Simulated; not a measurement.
# LuBi (NiAs type): other levels of theory at one geometry

Task: rerun one cell of LuBi (NiAs type) with changes to the functional and spin–orbit coupling, and weigh what each level gives against its time. This structure was made by substitution into a known type, so it needn't be the compound's stable form.

Computed with an electronic-structure code (DFT at several levels, plane waves, PAW, unless a step's input says otherwise).

1 further run of the same task is left out (it didn't finish). Runs told in other sessions of the task aren't counted.

### Step 1. The starting structure

The structure is hexagonal, space group P6_3/mmc (No. 194). The conventional cell has a = 4.412 Å, b = 4.412 Å, c = 7.358 Å, α = 90.00°, β = 90.00°, γ = 120.00°. Lu (site symmetry -3m) is surrounded by 6 Bi at 3.14 Å. Around Bi (site symmetry -6m2) lie 6 Lu at 3.14 Å.

Coordinates:

```xyz
4
Lattice="4.4121 0.0000 0.0000 -2.2060 3.8210 0.0000 0.0000 0.0000 7.3585" Properties=species:S:1:pos:R:3 pbc="T T T"
Lu    0.0000    0.0000    0.0000
Lu    0.0000    0.0000    3.6792
Bi    0.0000    2.5473    1.8396
Bi    2.2060    1.2737    5.5189
```

An earlier run at PBE left this cell at 31.013 Å³/atom and 0.01 GPa (8×8×6 mesh), metallic.

Levels to run: PBE+SOC; r²SCAN; PBEsol; LDA. Hardware: 2 threads of Arm Neoverse V2, shared host.

### Step 2. PBE+SOC

Contents of input.yaml:

```yaml
crystal:
  lattice:
    - [4.4120859392, 0.0, 0.0]
    - [-2.2060429696, 3.820978507, 0.0]
    - [0.0, 0.0, 7.3584923382]
  atoms:
    - { symbol: Lu, position: [0.0, 0.0, 0.0] }
    - { symbol: Lu, position: [0.0, 0.0, 0.5] }
    - { symbol: Bi, position: [0.3333333333, 0.6666666667, 0.25] }
    - { symbol: Bi, position: [0.6666666667, 0.3333333333, 0.75] }
basis:
  ecutwfc: 420
  ecutrho_ratio: 4
kpoints:
  mp_grid: { grid: [8, 8, 6] }
hamiltonian:
  xc: pbe
scf:
  occupations: { method: gaussian, width: 0.05 }
output:
  forces: true
  stress: true
  eigenvalues: true
  populations: true
  hubbard: { sites: [{ species: Lu, l: f }] }
  dos: { projected: true, de: 0.02 }
  write_density: true
  write_potential: true
  elf: true
  volumetric_format: npy
magnetization:
  noncollinear: true
  spin_orbit: true
```

The run is started by

```
> dft run input.yaml --threads 2 --pin off --max-ram 2662MiB --backend cpu --events-out ev --progress --plain --runs-dir out
```

After this run come: r²SCAN; PBEsol; LDA.

Before running it: what results should come out? Wanted: for each run, pressure.

**Answer**, as computed:

| level | mesh | gap on the mesh (eV) | pressure (GPa) | time |
| --- | --- | --- | --- | --- |
| PBE | 8×8×6 | metal | 0.0 | 56 s* |
| LDA | 8×8×6 | metal | -4.6 | 9.9 s |
| PBEsol | 8×8×6 | metal | -2.7 | 9.4 s |
| PBE+SOC | 8×8×6 | metal | -0.3 | 97 s* |
| r²SCAN | 8×8×6 | metal | -1.0 | 19 s |

Times are on 2 threads of Arm Neoverse V2, shared host. * Includes bands or densities of states.

The pressure runs from -4.6 GPa (LDA) to 0.0 GPa (PBE); a negative pressure means that level wants a smaller cell, a positive one a larger cell. Every level gives a metal. Total energies of different levels have different zeros and can't be compared.
